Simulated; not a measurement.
Level of theory: DFT PBE, scalar-relativistic, plane waves, PAW. Settings: cutoff 420 eV, Γ-centred meshes spaced at most about 0.3 Å⁻¹, and about 0.25 Å⁻¹ or finer for metals (2π included), Gaussian smearing. No spin polarisation.

All energies are static (0 K, no zero-point motion).

**Question.** Which of these relaxed structures of CaHf3O2 is the lowest in energy?
A.

Space group P6/mmm (No. 191). a = 7.003 Å, b = 7.003 Å, c = 3.193 Å, α = 90.00°, β = 90.00°, γ = 120.00°
```tsv
atom	site	symmetry	x	y	z
Ca	1b	6/mmm	0.0000	0.0000	0.5000
Hf	3f	mmm	0.5000	0.5000	0.0000
O	2c	-6m2	0.6667	0.3333	0.0000
```

B.

Space group P6/mmm (No. 191). a = 6.386 Å, b = 6.386 Å, c = 2.877 Å, α = 90.00°, β = 90.00°, γ = 120.00°
```csv
atom,site,symmetry,x,y,z
Ca,1a,6/mmm,0.0000,0.0000,0.0000
Hf,3g,mmm,0.5000,0.0000,0.5000
O,2c,-6m2,0.3333,0.6667,0.0000
```

**Answer.** A. The other, B, lies 144 meV/atom higher. Counting O atoms around Ca and Hf (those within 1.25 times the shortest such distance or 1.15 times the sum of covalent radii, 1.27 where that leaves under three; the shortest distance is added where it exceeds 1.18 times the sum of covalent radii): A has Ca 12 from 4.3 Å, Hf 2; B has Ca 6 from 3.7 Å, Hf 4. Both come from invented guesses. The lowest form computed isn't among them: it has space group P-3m1 (No. 164), 17.3 Å³/atom and lies 23 meV/atom below the best shown.

Spin–orbit coupling, which can matter for Hf, is left out. Cells relaxed within their symmetry can be saddle points. Some candidate types were left out of the draw beforehand, so a known form may be missing.
